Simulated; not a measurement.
**C started in the widest void in rocksalt MgO, 65 atoms, charge +1**

All numbers come from an electronic-structure code (PAW, plane waves, no spin–orbit coupling) at the single k point (¼, ¼, ¼) without its symmetry partners. The atoms were relaxed with PBEsol in a fixed cell; other functionals are single points on those atoms unless said otherwise. The valence top and gap of the host come from its small cell on a dense mesh, with the band extrema sought between the mesh points, lined up by the mean potential, PBEsol gap 4.62 eV, HSE06 gap 6.46 eV. The charge correction uses an assumed dielectric constant of 9.8.

Cell: a = 8.429 Å, b = 8.429 Å, c = 8.429 Å, α = 90.00°, β = 90.00°, γ = 90.00°.

Nearest atoms after relaxation, from the placed atom (for vacancies from the middle of the vacant sites): O at 1.22 Å, Mg at 2.04 Å, Mg at 2.04 Å, Mg at 2.23 Å, Mg at 2.43 Å, O at 2.61 Å, Mg at 2.65 Å, Mg at 2.65 Å.

Chemical potentials μ are those of reference phases of the elements at zero temperature by the same functional (the usual solids, diamond for C, grey Sn, and the molecules H2, N2, O2, F2, Cl2, Br2 and S8).

```
functional  E(defect) − E(host) − Σ nμ + q·E_VBM (eV)  monopole (eV)  alignment (eV)  formation energy at E_F = VBM (eV)  moment (μB)             wall time, shared host
    PBEsol                                       5.71           0.25            0.12                                6.08          1.0  26 s on NVIDIA GB300 (relaxation)
```

(1) Estimate the formation energy and moment that HSE06 gives on these atoms.

(2) How does the monopole term follow by hand for this cubic cell?

HSE06 one-electron levels near the gap (the ten most localised at most), from the host's valence top, not corrected for the charge's images:

| level (eV) | spin | filling | atoms sharing it | element of the atom with most weight |
| --- | --- | --- | --- | --- |
| -0.30 | down | 1.00 | 13.3 | O |
| -0.09 | up | 1.00 | 31.1 | spread |
| -0.08 | down | 1.00 | 31.5 | spread |
| -0.07 | up | 1.00 | 29.7 | spread |
| -0.07 | down | 1.00 | 29.9 | spread |
| 1.27 | up | 1.00 | 3.7 | C |
| 3.67 | up | 0.00 | 3.2 | C |
| 4.01 | down | 0.00 | 3.1 | C |
| 4.68 | down | 0.00 | 3.1 | C |

All elements are taken at their own reference at once; growth conditions shift these energies, within the limits that competing phases set.

One k point and a cell of this size can leave errors of several tenths of an eV in such numbers.

## Answers

(1) 5.22 eV at E_F = VBM (4.84 eV before the monopole term 0.25 eV and the alignment 0.13 eV), moment 1.0 μB.

(2) q²·α·e²/(4πε₀)/(2εL) with the Madelung constant α = 2.837 and e²/4πε₀ = 14.40 eV·Å: 1 × 2.837 × 14.40 / (2 × 9.8 × 8.429) = 0.25 eV.
